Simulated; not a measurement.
## LaPb3: pressure and formation energy as volume per atom varies

Results calculated with an electronic-structure code, not measured. Plane-wave density functional theory, PAW datasets, Gaussian smearing 0.05 eV: one cell in which all forces lie under 0.002 eV/angstrom; stress (xx yy zz yz xz xy) and pressure positive in compression; site moments are of spin alone; formation energy from the elements run alike, uncorrected.

Cell of the first row (space group Pm-3m, No. 221):
```
cell vectors (Å)
   4.8820     0.0000     0.0000
   0.0000     4.8820     0.0000
   0.0000     0.0000     4.8820
atoms (fractions of the cell vectors)
La  0.00000  0.00000  0.00000
Pb  0.00000  0.50000  0.50000
Pb  0.50000  0.50000  0.00000
Pb  0.50000  0.00000  0.50000
```

Settings of every row: paw set soft_2; functional r2SCAN; spin treatment none; moment partition spheres; spin axis none; wave cutoff 500 eV; k mesh 8x8x8; SCF start atoms; lower state search light; symmetry use detected.

Atom first moment, atom hubbard u: 0 on all atoms.

Limits: formation energy without spin-orbit coupling on heavy elements.

```
row  volume per atom (Å³)  pressure (GPa)  formation energy (eV per atom)
  1                29.089           2.338                         -0.5377
  2                29.695           1.106                         -0.5442
  3                30.301           0.001                         -0.5463
  4                30.848          -0.896                         -0.5447
  5                30.881          -0.947                         -0.5445
  6                30.907          -0.988                         -0.5444
  7                31.167          -1.380                         -0.5424
  8                31.513               ?                               ?
  9                32.422          -3.032                         -0.5249
```

Question: what pressure and formation energy should row 8 give?

Worked fit of pressure. Take u = (V_r/V)^(2/3) − 1 with V_r = 30.864 Å³ an atom, which is twice the finite (Eulerian) strain; such expansions in the strain, on which the Birch-Murnaghan equation of state is built, carry the rest volume and the bulk modulus. The shown rows have u = 0.04028, 0.02608, 0.01235, 0.00035, -0.00037, -0.00093, -0.00649, -0.0323. Least squares give pressure = −0.9211 + 72.041 × u + 212.93 × u² + 181 × u³ GPa; a parabola predicts inner rows, each left out in turn, worse (root mean square 0.002 against 0.00057 GPa). The rows lie off it by 0.000, 0.000, 0.000, 0.000, 0.001, 0.000, 0.000, 0.000. The pressure vanishes at u = 0.0123, or V = 30.3 Å³ an atom, and there the bulk modulus at fixed shape and fractions is B = −V dP/dV = (2/3)(1 + u) dP/du = 52.2 GPa. The withheld row has u = -0.01378, so the fit gives −0.9211 + 72.041 × (-0.01378) + 212.93 × (-0.01378)² + 181 × (-0.01378)³ = -1.874 GPa.

The calculation gave -1.874 GPa. The fit meets it to the printed digit.

Worked fit of formation energy. Take u = (V_r/V)^(2/3) − 1 with V_r = 30.864 Å³ an atom, which is twice the finite (Eulerian) strain; such expansions in the strain, on which the Birch-Murnaghan equation of state is built, carry the rest volume and the bulk modulus. The shown rows have u = 0.04028, 0.02608, 0.01235, 0.00035, -0.00037, -0.00093, -0.00649, -0.0323. Least squares give formation energy = −0.54463 − 0.2632 × u + 10.784 × u² eV per atom; a straight line predicts inner rows, each left out in turn, worse (root mean square 0.0042 against 5.7e-05 eV per atom). The rows lie off it by 0.0000, 0.0000, -0.0001, 0.0000, 0.0000, 0.0000, 0.0001, 0.0000. The withheld row has u = -0.01378, so the fit gives −0.54463 − 0.2632 × (-0.01378) + 10.784 × (-0.01378)² = -0.5390 eV per atom.

The calculation gave -0.5389 eV per atom. The fit lies 0.0001 eV per atom (0.47 % of the column's range) below it, one unit of the last digit.

Timing: 9 timed runs behind this (r2SCAN single point; inputs of 4 atoms) took 7.2 to 12 s of wall time each (median 9.7 s), on 4 threads of Intel Xeon Platinum 8259CL (Skylake/Cascade Lake) or Intel Xeon Platinum 8488C (Sapphire Rapids). Launch command: `dft run input.yaml --threads 4 --pin off --max-ram 7168MiB --backend cpu --events-out ev --progress --plain --runs-dir out`. The hosts were shared, and the program was a development build.
